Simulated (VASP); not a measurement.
# BAs: ion-clamped dielectric tensor

BAs, F-43m (no. 216), 2 atoms in the cell. HSE06, ion-clamped dielectric tensor and Born charges; PAW potentials As, B (PBE set).

Geometry: relaxed with PBEsol.

## Input

INCAR:
```
ALGO = All
EDIFF = 1E-7
EFIELD_PEAD = 3*0.01
ENCUT = 320
GGA = PE
HFSCREEN = 0.2
ISMEAR = 0
KPAR = 1
LASPH = T
LCALCEPS = T
LCHARG = F
LHFCALC = T
LREAL = F
LWAVE = F
NELM = 120
PREC = Accurate
PRECFOCK = Normal
SIGMA = 0.02
```

KPOINTS:
```
Automatic mesh
0
Gamma
  6 6 6
  0 0 0
```

POSCAR:
```
BAs
1.0
    0.0000000000      2.3888079320      2.3888079320
    2.3888079320      0.0000000000      2.3888079320
    2.3888079320      2.3888079320      0.0000000000
As B
1 1
Direct
    0.7500000000      0.7500000000      0.7500000000
    0.0000000000      0.0000000000      0.0000000000
```

Commands:
```
cat potpaw_PBE.64/As/POTCAR potpaw_PBE.64/B/POTCAR > POTCAR
mpirun -np 8 vasp_std > vasp.out
```

## Result

- Ion-clamped dielectric constant, mean: 8.67
- Refractive index at zero frequency, mean: 2.94

Ion-clamped dielectric tensor:

|  | x | y | z |
|---|---|---|---|
| x | 8.67 | 0.00 | 0.00 |
| y | 0.00 | 8.67 | 0.00 |
| z | -0.00 | -0.00 | 8.67 |

Born effective charges (e):

| atom | xx | yy | zz | largest off-diagonal |
|---|---|---|---|---|
| As1 | 0.43 | 0.43 | 0.43 | 0.00 |
| B2 | -0.43 | -0.43 | -0.43 | 0.00 |

Limits: the cell was relaxed beforehand at a higher cutoff and on a dense mesh; whether these settings would do for relaxing it wasn't tried.

VASP 6.6.1 took 2095 s on 8 cores (Intel Xeon Platinum 8259CL @ 2.50GHz (Skylake/Cascade Lake)), a shared host.
